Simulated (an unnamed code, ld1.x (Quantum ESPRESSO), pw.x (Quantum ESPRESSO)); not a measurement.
From atom to crystal: TM potential for N (Z = 7)

N, norm-conserving Troullier–Martins (Kleinman–Bylander form), made with ld1.x (Quantum ESPRESSO) 7.5 (PBE, scalar-relativistic). Core [He], reference 2s2 2p3. Waves: 2s (bound): rc 1.10 bohr; 3d channel at -0.2 Ry: rc 1.40 bohr; 2p (bound): rc 1.60 bohr. Local part: the p channel. Core correction: a·sin(br)/r model core inside 1.10 bohr.

Crystal test: diamond N in pw.x 7.5, no spin, 11³ k-points, Fermi–Dirac smearing 0.01 Ry, cutoffs 135/540 Ry. The reference is all-electron LAPW (unnamed code) with the same functional, mesh and smearing; V0 and B0 come from Birch–Murnaghan fits to the pressures at five volumes. Errors are pseudo minus all-electron; Δ is the rms difference of the E(V) curves that follow from these fits, minima aligned, over ±6 % about the mean V0. Mesh and smearing are coarse, so the numbers serve the comparison and aren't converged zero-temperature values; the lattice is a test structure that the element need not adopt. Spin polarisation is left out.

| V (Å³/atom) | P all-electron (GPa) | P pseudo (GPa) |
| --- | --- | --- |
| 8.751 | 7.68 | 12.78 |
| 8.982 | 3.20 | 7.93 |
| 9.212 | -0.81 | 3.58 |
| 9.442 | -4.42 | -0.33 |
| 9.673 | -7.65 | -3.84 |

All-electron: a0 = 4.185 Å (V0 = 9.16 Å³/atom), B0 = 154.7 GPa.

Pseudopotential: mean pressure error (GPa): +4.42; a0 (Å): 4.224; a0 error (%): +0.93; B0 error (%): -1.1; Δ (meV/atom): 8.7. This is a poor potential for the solid.

Task: At the middle volume, how do free energy and pressure move when the wave cutoff is lowered (ecutrho kept at four times it)?

Result:

```json
{"cutoff (Ry)": "61", "shift of F (meV/atom)": "+71.6", "shift of P (GPa)": "+0.09"}
{"cutoff (Ry)": "81", "shift of F (meV/atom)": "+49.3", "shift of P (GPa)": "-1.74"}
{"cutoff (Ry)": "108", "shift of F (meV/atom)": "+8.6", "shift of P (GPa)": "-0.95"}
```

The run at the middle volume (56 k-points, 7 iterations) took about 33 s on one core of a shared host (Neoverse-V1, 32 threads, 247 GiB, load 18).
